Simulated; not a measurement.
**AlBiO₃: zone-centre modes**

Level of theory: DFT PBE, scalar-relativistic, plane waves, PAW. Plane waves to 420 eV; Γ-centred k mesh 6×6×6; fixed occupations. No spin polarisation. Phonons by linear response, acoustic sum rule imposed.

Relaxed structure:
```yaml
crystal:
  lattice:
    - [2.52113, 1.45557, 7.55667]
    - [-2.52113, 1.45557, 7.55667]
    - [0.00000, -2.91115, 7.55667]
  atoms:
    - { symbol: Al, position: [0.83335, 0.83335, 0.83335] }
    - { symbol: Al, position: [0.16665, 0.16665, 0.16665] }
    - { symbol: Bi, position: [0.59035, 0.59035, 0.59035] }
    - { symbol: Bi, position: [0.40965, 0.40965, 0.40965] }
    - { symbol: O, position: [0.91275, 0.54635, 0.18010] }
    - { symbol: O, position: [0.18010, 0.91275, 0.54635] }
    - { symbol: O, position: [0.54635, 0.18010, 0.91275] }
    - { symbol: O, position: [0.08725, 0.45365, 0.81990] }
    - { symbol: O, position: [0.81990, 0.08725, 0.45365] }
    - { symbol: O, position: [0.45365, 0.81990, 0.08725] }
```

The structure comes from a proposed guess, relaxed at this level; another structure or a mixture of phases may lie lower. Spin–orbit coupling is left out, which matters for heavy elements. No dispersion correction is applied, so modes and constants that involve weak contacts between layers, chains or molecules come out too soft.

Optical modes at Γ (transverse, no macroscopic field):
| frequency (cm⁻¹) | degeneracy | IR intensity of the level ((D/Å)²/amu) |
| --- | --- | --- |
| 101 | 2 | 0.00 |
| 136 | 1 | 0.00 |
| 192 | 1 | 1.67 |
| 202 | 2 | 3.61 |
| 232 | 2 | 0.00 |
| 291 | 1 | 0.00 |
| 349 | 2 | 3.91 |
| 386 | 1 | 0.00 |
| 426 | 2 | 0.00 |
| 459 | 2 | 0.00 |
| 472 | 1 | 1.22 |
| 503 | 2 | 122.07 |
| 523 | 2 | 9.35 |
| 525 | 1 | 0.00 |
| 569 | 1 | 0.01 |
| 646 | 1 | 30.66 |
| 652 | 2 | 0.00 |
| 701 | 1 | 0.00 |

All 27 optical modes at Γ are real: no displacement of atoms at fixed cell lowers the energy to second order. Strains and modes at other wave vectors aren't tested by this run.

```json
{"Electronic dielectric constant ε∞ (principal values)": "3.45, 3.90, 3.90", "Static dielectric constant ε0 (principal values)": "5.0, 8.0, 8.0", "Refractive index √ε∞, mean": "1.94", "Kohn–Sham gap on the mesh": "3.15 eV", "Cost": "26 min on 3 threads of AMD EPYC 7571, on a shared host, peak memory 3.7 GiB"}
```

Born effective charges (e):
| atom | Z*xx | Z*yy | Z*zz | mean |
| --- | --- | --- | --- | --- |
| Al (atom 1) | 3.34 | 3.34 | 2.55 | 3.07 |
| Bi (atom 3) | 3.17 | 3.17 | 1.96 | 2.77 |
| O (atom 5) | -1.93 | -2.41 | -1.50 | -1.95 |
